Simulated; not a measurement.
## How far is this Zn4Se3S from the hull?

Theory: DFT PBE, scalar-relativistic, plane waves, PAW. All cells share a 420 eV cutoff and Γ-centred k meshes spaced at most about 0.3 Å⁻¹ (2π included). No spin polarisation.

The zero of energy is the elements' standard structures at the same level; no fitted shifts are applied.

These are static total energies at zero pressure. The reference forms of S and Se are held partly by dispersion forces, which this level lacks.

The competitors are the elements and 6 reference phases of this chemical system (from databases or known types: Zn2SeS, ZnS, ZnS2, ZnS3, ZnSe, ZnSe2), relaxed at the same level; other known phases may be missing.

The candidate was reached from: Se and S ordered on zinc blende sites.

```yaml
crystal:
  lattice:
    - [4.00308, 0.00000, 0.00000]
    - [0.00000, 4.00308, 0.00000]
    - [0.00000, 0.00000, 11.31617]
  atoms:
    - { symbol: Zn, position: [0.50000, 0.00000, 0.88484] }
    - { symbol: Zn, position: [0.00000, 0.50000, 0.11516] }
    - { symbol: Zn, position: [0.50000, 0.00000, 0.37156] }
    - { symbol: Zn, position: [0.00000, 0.50000, 0.62843] }
    - { symbol: Se, position: [0.50000, 0.50000, 0.24342] }
    - { symbol: Se, position: [0.00000, 0.00000, 0.50000] }
    - { symbol: Se, position: [0.50000, 0.50000, 0.75658] }
    - { symbol: S, position: [0.00000, 0.00000, 0.00000] }
```

Problem. Is it stable, and against what?

Solution. Not stable. Its formation energy is -0.734 eV/atom. The lowest competing mixture at this composition is this:

```
phase      space group             source  share of atoms  ΔE_f (eV/atom)
  ZnS  F-43m (No. 216)                COD          0.2500          -0.822
 ZnSe  F-43m (No. 216)  Materials Project          0.7500          -0.713
```

The mixture lies at -0.740 eV/atom, and the candidate lies 6 meV/atom above it (7 meV/atom from unrounded values). The candidate matches no cell in the subsets of the Crystallography Open Database and the Materials Project at hand. That margin is within the range where metastable phases are often made. Checks: phonons real on a 2×2×1 q mesh, imaginary between its points (to 16i cm⁻¹, which can come from the interpolation).
